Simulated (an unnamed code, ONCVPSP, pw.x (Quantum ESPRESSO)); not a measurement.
**From atom to crystal: ONCV potential for germanium**

```json
{"Element": "germanium (Ge)", "Generator": "ONCVPSP 4.0.1", "Type": "optimised norm-conserving Vanderbilt (ONCV)", "Functional": "PBE", "Relativity": "scalar-relativistic", "Frozen core": "[Ar] 3d10", "Valence charge": "4", "Reference configuration": "4s2 4p1 (charge +1)", "Partial waves": "4s: rc 1.90 bohr, ncon 4, nbas 8, qcut 2.9 1/bohr, 2 projectors, debl 0.4 Ha; 4p: rc 1.65 bohr, ncon 4, nbas 7, qcut 4.8 1/bohr, 2 projectors, debl 2.3 Ha; d scattering state at 0.43 Ha: rc 1.65 bohr, ncon 3, nbas 6, qcut 5.2 1/bohr, local", "Local potential": "the d channel", "Core correction": "Teter function fitted to the true core (icmod 2), fcfact 0.6"}
```

In the s channel the program set the typed energies aside and used -0.730, 0.250 Ha.

Crystal test: diamond Ge in pw.x 7.5, no spin, 8³ k-points, Fermi–Dirac smearing 0.01 Ry, cutoffs 115/460 Ry. The reference is all-electron LAPW (unnamed code) with the same functional, mesh and smearing; V0 and B0 come from Birch–Murnaghan fits to the pressures at five volumes. Errors are pseudo minus all-electron; Δ is the rms difference of the E(V) curves that follow from these fits, minima aligned, over ±6 % about the mean V0. Mesh and smearing are coarse, so the numbers serve the comparison and aren't converged zero-temperature values; the lattice is a test structure that the element need not adopt.

| V (Å³/atom) | P all-electron (GPa) | P pseudo (GPa) |
| --- | --- | --- |
| 22.753 | 3.34 | 1.27 |
| 23.352 | 1.55 | -0.38 |
| 23.951 | 0.00 | -1.80 |
| 24.550 | -1.34 | -3.04 |
| 25.149 | -2.50 | -4.11 |

All-electron: a0 = 5.765 Å (V0 = 23.95 Å³/atom), B0 = 57.6 GPa.

Pseudopotential: mean pressure error (GPa): -1.82; a0 (Å): 5.705; a0 error (%): -1.05; B0 error (%): +7.0; Δ (meV/atom): 9.7. This is a poor potential for the solid. The generator flags a localised state at positive energy (s at 24 eV).

Question: At the middle volume, how do free energy and pressure move when the wave cutoff is lowered (ecutrho kept at four times it)?

Answer:

```
cutoff (Ry)  shift of F (meV/atom)  shift of P (GPa)
         52                  +62.3             -0.42
         69                  +52.2             -0.25
         92                   +9.8             -0.54
```

The run at the middle volume (29 k-points, 12 iterations) took about 98 s on one core of a shared host (Intel(R) Xeon(R) Processor @ 2.60GHz, 24 threads, 32 GiB, load 32).
